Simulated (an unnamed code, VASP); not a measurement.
# SnF (F-SnSn-F chair, 2 layers, AB) in two plane-wave programs, part 2 of 2

Aim: how closely do two programs agree when they are given the same cell, functional and k mesh? The structure shown is the start of the unnamed-code relaxation below; VASP solves that cell, so the two are compared at the walk's first step.

VASP 6.6.1 and the unnamed code.

So far: Starting point; the unnamed code: relaxation, PBE with D3(BJ).

## 3. VASP: single point, PBE with D3(BJ), start cell

Level of this step: PBE with D3(BJ); plane waves and PAW (F, Sn_d) (VASP).

The same cell, functional, mesh and smearing now go to VASP, with its own data sets.

Lines of VASP's logs that name or quote its potential files are left out.

File INCAR:

```
SYSTEM = SnF
PREC = Accurate
ENCUT = 520
EDIFF = 1E-06
NELM = 120
ISMEAR = -1
SIGMA = 0.05
LREAL = .FALSE.
ALGO = Normal
GGA = PE
IVDW = 12
NBANDS = 52
LORBIT = 11
LWAVE = .FALSE.
LCHARG = .FALSE.
ISIF = 2
LDIPOL = .TRUE.
IDIPOL = 3
DIPOL = 0.5 0.5 0.5
LVHAR = .TRUE.
LASPH = .TRUE.
GGA_COMPAT = .FALSE.
EFERMI = MIDGAP
NELMDL = -8
KPAR = 2
```

File POSCAR:

```
SnF
1.0
    4.5870000000      0.0000000000      0.0000000000
   -2.2935000000      3.9724590000      0.0000000000
    0.0000000000      0.0000000000     55.7933330000
F Sn
4 4
Direct
    0.6666666667      0.3333333333      0.3889353590
    0.3333333334      0.6666666666      0.4758035606
    0.0000000000      1.0000000000      0.5241964394
    0.6666666667      0.3333333333      0.6110646410
    0.6666666667      0.3333333333      0.4240650043
    0.3333333334      0.6666666666      0.4406739153
    0.0000000000      1.0000000000      0.5593260848
    0.6666666667      0.3333333333      0.5759349957
```

File KPOINTS:

```
Automatic mesh
0
Gamma
7 7 1
0 0 0
```

Potentials, in the order of the species: F and Sn_d (PBE family, release 64).

Launch:

```sh
$ mpirun -np 2 vasp_std
```

Numbers of over 12 decimals in the logs are rounded to 6 here.

The program printed:

```text
[banner, memory and clock lines left out]
running    2 mpi-ranks, on    1 nodes
 distrk:  each k-point on    1 cores,    2 groups
 distr:  one band on    1 cores,    1 groups

 POSCAR found type information on POSCAR F Sn
 POSCAR found :  2 types and       8 ions
 LDA part: xc-table for (Slater+PW92), standard interpolation
|                                                                             |
|           W    W    AA    RRRRR   N    N  II  N    N   GGGG   !!!           |
|           W    W   A  A   R    R  NN   N  II  NN   N  G    G  !!!           |
|           W    W  A    A  R    R  N N  N  II  N N  N  G       !!!           |
|           W WW W  AAAAAA  RRRRR   N  N N  II  N  N N  G  GGG   !            |
|           WW  WW  A    A  R   R   N   NN  II  N   NN  G    G                |
|           W    W  A    A  R    R  N    N  II  N    N   GGGG   !!!           |
|                                                                             |
|     One of the lattice vectors is very long (>50 A), but AMIN is rather     |
|     large. This can spoil convergence since charge sloshing might occur     |
|     along the long lattice vector. If problems with convergence are         |
|     observed, try to decrease AMIN to a smaller value (e.g. 0.01).          |
|     Note: This warning only applies if the self-consistency cycle is        |
|     used.                                                                   |
|                                                                             |

 POSCAR, INCAR and KPOINTS ok, starting setup
 FFT: planning ... GRIDC
 FFT: planning ... GRID_SOFT
 FFT: planning ... GRID
 WAVECAR not read
 entering main loop
       N       E                     dE             d eps       ncg     rms          rms(c)
DAV:   1     0.782614864059E+03    0.78261E+03   -0.36108E+04  1048   0.128E+03
DAV:   2     0.118186667082E+03   -0.66443E+03   -0.64504E+03  1060   0.312E+02
DAV:   3    -0.299779878149E+02   -0.14816E+03   -0.14645E+03   988   0.162E+02
DAV:   4    -0.369113927863E+02   -0.69334E+01   -0.68882E+01   952   0.419E+01
DAV:   5    -0.370910800234E+02   -0.17969E+00   -0.17945E+00  1016   0.746E+00
DAV:   6    -0.370995097159E+02   -0.84297E-02   -0.84285E-02  1028   0.163E+00
DAV:   7    -0.370999910831E+02   -0.48137E-03   -0.48136E-03  1160   0.365E-01
DAV:   9    -0.326974118727E+02    0.44026E+01   -0.16039E+01  1404   0.271E+01    0.601E+00
DAV:  10    -0.327297835699E+02   -0.32372E-01   -0.25469E+00   888   0.667E+00    0.366E+00
DAV:  11    -0.326224691099E+02    0.10731E+00   -0.51480E-01  1120   0.429E+00    0.117E+00
DAV:  12    -0.325870157662E+02    0.35453E-01   -0.85052E-02  1316   0.390E+00    0.306E-01
DAV:  13    -0.325949267707E+02   -0.79110E-02   -0.31562E-02   900   0.714E-01    0.171E-01
DAV:  14    -0.325981212647E+02   -0.31945E-02   -0.36222E-03  1032   0.269E-01    0.736E-02
DAV:  15    -0.325985120271E+02   -0.39076E-03   -0.95426E-04  1112   0.256E-01    0.652E-02
[...]
DAV:  21    -0.325993359251E+02   -0.61626E-04   -0.58833E-06   796   0.175E-02    0.268E-03
DAV:  22    -0.325993537815E+02   -0.17856E-04   -0.73950E-07   624   0.980E-03    0.189E-03
DAV:  23    -0.325993935463E+02   -0.39765E-04   -0.13075E-06   620   0.472E-03    0.135E-03
DAV:  24    -0.325994081259E+02   -0.14580E-04   -0.32809E-07   592   0.467E-03    0.656E-04
DAV:  25    -0.325994198389E+02   -0.11713E-04   -0.29563E-07   544   0.317E-03    0.924E-04
DAV:  26    -0.325994248333E+02   -0.49945E-05   -0.74890E-08   520   0.212E-03    0.395E-04
DAV:  27    -0.325994285451E+02   -0.37118E-05   -0.96381E-08   548   0.194E-03    0.299E-04
DAV:  28    -0.325994292718E+02   -0.72676E-06   -0.20164E-08   492   0.136E-03
   1 F= -.33385044E+02 E0= -.33382583E+02  d E =-.492145E-02
```

Parts of OUTCAR (step 3):

```text
ion  position               nearest neighbor table
   1  0.667  0.333  0.389-   5 1.96
   2  0.333  0.667  0.476-   6 1.96
   3  0.000  0.000  0.524-   7 1.96
   4  0.667  0.333  0.611-   8 1.96
   5  0.667  0.333  0.424-   1 1.96   6 2.81   6 2.81   6 2.81
   6  0.333  0.667  0.441-   2 1.96   5 2.81   5 2.81   5 2.81
   7  0.000  0.000  0.559-   3 1.96   8 2.81   8 2.81   8 2.81
   8  0.667  0.333  0.576-   4 1.96   7 2.81   7 2.81   7 2.81

  LATTYP: Found a hexagonal cell.
 ALAT       =     4.5870000000
 C/A-ratio  =    12.1633601482

 Subroutine GETGRP returns: Found 12 space group operations
 (whereof  6 operations were pure point group operations)

The static configuration has the point symmetry C_3v.
 The point group associated with its full space group is D_3d.

 Found      8 irreducible k-points:

   k-points           NKPTS =      8   k-points in BZ     NKDIM =      8   number of bands    NBANDS=     52

   dimension x,y,z NGX =    36 NGY =   36 NGZ =  420
   dimension x,y,z NGXF=    72 NGYF=   72 NGZF=  840

   ENCUT  =  520.0 eV  38.22 Ry    6.18 a.u.   8.53  8.53103.74*2*pi/ulx,y,z

   NELECT =      84.0000    total number of electrons

 k-points in reciprocal lattice and weights: Automatic mesh
   0.00000000  0.00000000  0.00000000       0.020
   0.14285714  0.00000000  0.00000000       0.122
   0.28571429  0.00000000  0.00000000       0.122
   0.42857143  0.00000000  0.00000000       0.122
   0.14285714  0.14285714  0.00000000       0.122
   0.28571429  0.14285714  0.00000000       0.245
   0.42857143  0.14285714  0.00000000       0.122
   0.28571429  0.28571429  0.00000000       0.122

 dipolmoment           0.000000      0.000000     -0.000000 electrons x Angstroem

 average (electrostatic) potential at core
       1 -84.0398       2 -84.0449       3 -84.0449       4 -84.0398       5-111.9735
       6-111.9748       7-111.9748       8-111.9735

 E-fermi :  -4.7334

 k-point     1 :       0.0000    0.0000    0.0000
  band No.  band energies     occupation
    ...
     39      -4.8394      1.78573
     40      -4.8394      1.78573
     41      -4.8361      1.77293
     42      -4.8361      1.77292
     43      -4.6956      0.63960
     44      -4.6355      0.24746
     45      -4.0228      0.00000
     46      -3.9402      0.00000
     47      -1.4434      0.00000
     48      -1.4434      0.00000
    ...

 k-point     2 :       0.1429    0.0000    0.0000
  band No.  band energies     occupation
    ...
     38      -8.5737      2.00000
     39      -6.4979      2.00000
     40      -6.4858      2.00000
     41      -5.1647      1.99964
     42      -5.1615      1.99962
     43      -4.1307      0.00001
     44      -4.0160      0.00000
     45      -3.0678      0.00000
     46      -3.0607      0.00000
     47      -1.3065      0.00000
    ...

 k-point     3 :       0.2857    0.0000    0.0000
  band No.  band energies     occupation
    ...
     38      -8.5659      2.00000
     39      -7.7764      2.00000
     40      -7.7441      2.00000
     41      -5.6804      2.00000
     42      -5.6764      2.00000
     43      -3.6987      0.00000
     44      -3.6281      0.00000
     45      -3.0544      0.00000
     46      -3.0325      0.00000
     47      -0.1840      0.00000
    ...

 Edisp (eV)   -0.78561

  Total       5.19018     5.19018    -2.26503     0.00000     0.00000     0.00000
  in kB       8.17941     8.17942    -3.56955     0.00000     0.00000     0.00000
  external pressure =        4.26 kB  Pullay stress =        0.00 kB

  energy-cutoff  :      520.00
  volume of cell :     1016.65
      direct lattice vectors                 reciprocal lattice vectors
     4.587000000  0.000000000  0.000000000     0.218007412  0.125866623  0.000000000
    -2.293500000  3.972459000  0.000000000     0.000000000  0.251733246  0.000000000
     0.000000000  0.000000000 55.793333000     0.000000000  0.000000000  0.017923288

 POSITION                                       TOTAL-FORCE (eV/Angst)
 -----------------------------------------------------------------------------------
      2.29350      1.32415     21.70000         0.000000      0.000000      0.104158
      0.00000      2.64831     26.54667         0.000000      0.000000     -0.075576
      0.00000      0.00000     29.24667         0.000000     -0.000000      0.075576
      2.29350      1.32415     34.09333         0.000000     -0.000000     -0.104158
      2.29350      1.32415     23.66000         0.000000     -0.000000      0.410973
      0.00000      2.64831     24.58667        -0.000000      0.000000     -0.384579
      0.00000      0.00000     31.20667         0.000000     -0.000000      0.384579
      2.29350      1.32415     32.13333        -0.000000      0.000000     -0.410973
 -----------------------------------------------------------------------------------
    total drift:                               -0.000002      0.000001     -0.000005

  FREE ENERGIE OF THE ION-ELECTRON SYSTEM (eV)
  ---------------------------------------------------
  free  energy   TOTEN  =       -33.3850439406 eV

  energy  without entropy=      -33.3801224941  energy(sigma->0) =      -33.38258322

 vacuum level on the upper side and lower side of the slab         1.959         1.959

 total charge
# of ion       s       p       d       tot
------------------------------------------
    1        1.747   4.294   0.000   6.041
    2        1.746   4.295   0.000   6.041
    3        1.746   4.295   0.000   6.041
    4        1.747   4.294   0.000   6.041
    5        1.146   1.153  10.045  12.344
    6        1.146   1.152  10.045  12.343
    7        1.146   1.152  10.045  12.343
    8        1.146   1.153  10.045  12.344
--------------------------------------------------
tot         11.569  21.788  40.180  73.538

[... 3 further parts left out ...]
```

## 4. Differences

Known differences besides the potentials themselves: the unnamed code cuts the interaction across the vacuum, VASP repeats the sheet with a dipole correction (LDIPOL); the cutoff is 420 eV in the unnamed code and 520 eV in VASP. Total energies have different zeros and are not compared.

Forces (eV/Å; atoms numbered as in POSCAR):

```tsv
atom	unnamed code x, y, z	VASP x, y, z
F1	0.000, 0.000, 0.259	0.000, 0.000, 0.104
F2	0.000, 0.000, -0.227	0.000, 0.000, -0.076
F3	0.000, 0.000, 0.227	0.000, 0.000, 0.076
F4	0.000, 0.000, -0.259	0.000, 0.000, -0.104
Sn5	0.000, 0.000, 0.259	0.000, 0.000, 0.411
Sn6	0.000, 0.000, -0.232	0.000, 0.000, -0.385
Sn7	0.000, 0.000, 0.232	0.000, 0.000, 0.385
Sn8	0.000, 0.000, -0.259	0.000, 0.000, -0.411
```

The forces differ by 88 meV/Å r.m.s., which is 52.9 % of the r.m.s. force of 0.167 eV/Å (both taken over all components). Where the cell holds vacuum, a pressure given here is an average over it and none of the material.

## 5. Outcome

| Item | Value |
| --- | --- |
| r.m.s. force difference (single point, PBE with D3(BJ), start cell) | 88 meV/Å |

The r.m.s. force difference is 88 meV/Å (single point, PBE with D3(BJ), start cell), beyond the 12 meV/Å picked in this series as the mark of a large difference. What causes the difference of the single point, PBE with D3(BJ), start cell pair stays open here. How closely two codes agree says nothing of how well the functional describes the real material.

[Lines on the potential files, build, host, timing and source positions are cut from VASP's logs without a mark.]

[Logs are printed without paths, hosts, clocks, repeated set-up lines and the standing remarks that a program may print on its own settings, such as how far it seeks lower states.]

[Hosts, paths, dates, database ids (printed as entryN), source tags and the programs' standing remarks are cut or masked in the printed files.]

[VASP runs that did not converge can be left out without a line of their own.]
